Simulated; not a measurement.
Property card for CuSn3

Computed with DFT PBE, scalar-relativistic, plane waves, PAW.

Plane waves to 420 eV, a k mesh through Γ of 10×10×10 on the computed 4-atom cell and Gaussian smearing (0.10 eV); no spin polarisation.

The structure is relaxed at this level of theory with its symmetry kept, and needn't be the ground state of this composition.

Space group P4/mmm (No. 123). a = 4.459 Å, b = 4.459 Å, c = 4.812 Å, α = 90.00°, β = 90.00°, γ = 90.00°
| atom | site | symmetry | x | y | z |
| --- | --- | --- | --- | --- | --- |
| Cu | 1b | 4/mmm | 0.0000 | 0.0000 | 0.5000 |
| Sn | 2f | mmm. | 0.0000 | 0.5000 | 0.0000 |
| Sn | 1d | 4/mmm | 0.5000 | 0.5000 | 0.5000 |

```json
{
  "Space group": "P4/mmm (No. 123)",
  "Volume per atom": "23.92 Å³",
  "Formation energy from the elements' standard states (uncorrected)": "+0.230 eV/atom",
  "Kohn–Sham band gap": "none (metal)",
  "Density of states at the Fermi level": "1.7 states/eV per cell",
  "Orbital (Löwdin) character within 0.5 eV of the Fermi level": "Sn 5p 65 %, Sn 5s 14 %, Cu 4s 9 %, unprojected 5 %",
  "Bader charge by site (e)": "Cu (1 in the cell) -0.14, Sn (2 in the cell) 0.04, Sn (1 in the cell) 0.05"
}
```

Another cell of CuSn3 relaxed alike, in P4/mmm, lies 122 meV/atom lower, so this cell isn't the stable form at this level.

The cell was found from a structure generator's guess, not taken from experiment. Löwdin shares on free-atom orbitals overweight diffuse shells.

Wall-clock times with 4 atoms in the input, where recorded: PBE single point, 95 s; PBE cell relaxation (2 runs), 3.4 to 4.2 min each. They ran on one thread of Intel Xeon Platinum 8259CL (Skylake/Cascade Lake). The times give a sense of scale, and aren't a controlled comparison. The hosts were shared with other jobs. The program was a development build.
